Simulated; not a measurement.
# PtSe2 (1T monolayer) from LDA to hybrids

All numbers come from a plane-wave code. Note: simulated data, non-magnetic, for a generated structure that need not be the stable one.

The cell is PtSe2 (1T monolayer); cell and atoms were relaxed with r2SCAN. The sheet's in-plane cell has a = 3.703 Å, b = 3.703 Å (γ = 120.0°), and its outermost atoms lie 2.64 Å apart along the normal. Pt is surrounded by 6 Se at 2.51 Å; Se is surrounded by 3 Pt at 2.51 Å.

On this one geometry the levels give:
```tsv
level	k mesh	gap (eV)	kind	edges	least direct gap (eV)	rough cost
LDA	12×12×1	1.29	indirect	K–Γ (0.88) → Γ–M (0.46)	1.51	16 core-seconds
PBE+SOC	12×12×1	1.19	indirect	Γ → Γ–M (0.46)	1.44	2.2 core-minutes
r2SCAN	12×12×1	1.59	indirect	K–Γ (0.88) → Γ–M (0.46)	1.83	40 core-seconds
HSE06	6×6×1	1.94	indirect	Γ → Γ–M (0.46)	2.24	11 core-minutes
PBE0	6×6×1	2.56	indirect	Γ → Γ–M (0.46)	2.86	10 core-minutes
r2SCAN0	6×6×1	2.69	indirect	Γ → Γ–M (0.46)	2.99	16 core-minutes
```
Wave cutoffs: 420 eV, 500 eV (r2SCAN, r2SCAN0).
Points off the special ones are mesh points or PBE's searched band edges, reused at the other levels. PBE's own run along the path (1.39 eV) came before the search for the edges and missed one, so it isn't listed. Set aside, since their points miss a band edge that the other levels read or their mesh is too coarse: LC-ωPBE.
Costs come from shared machines and give only the order. The runs had 4 threads of Arm Neoverse V1 (shared host).

With HSE06 the valence top lies at Γ and the conduction bottom at Γ–M (0.46 of the way from Γ), 1.94 eV higher; the smallest vertical gap, at Γ–M (0.46 of the way from Γ), is 2.24 eV.

All these functionals give a gap of the same kind, indirect.

Only the levels marked +SOC include spin-orbit coupling.

The meshes of the hybrids are coarse, so their gaps aren't converged to the digits shown.
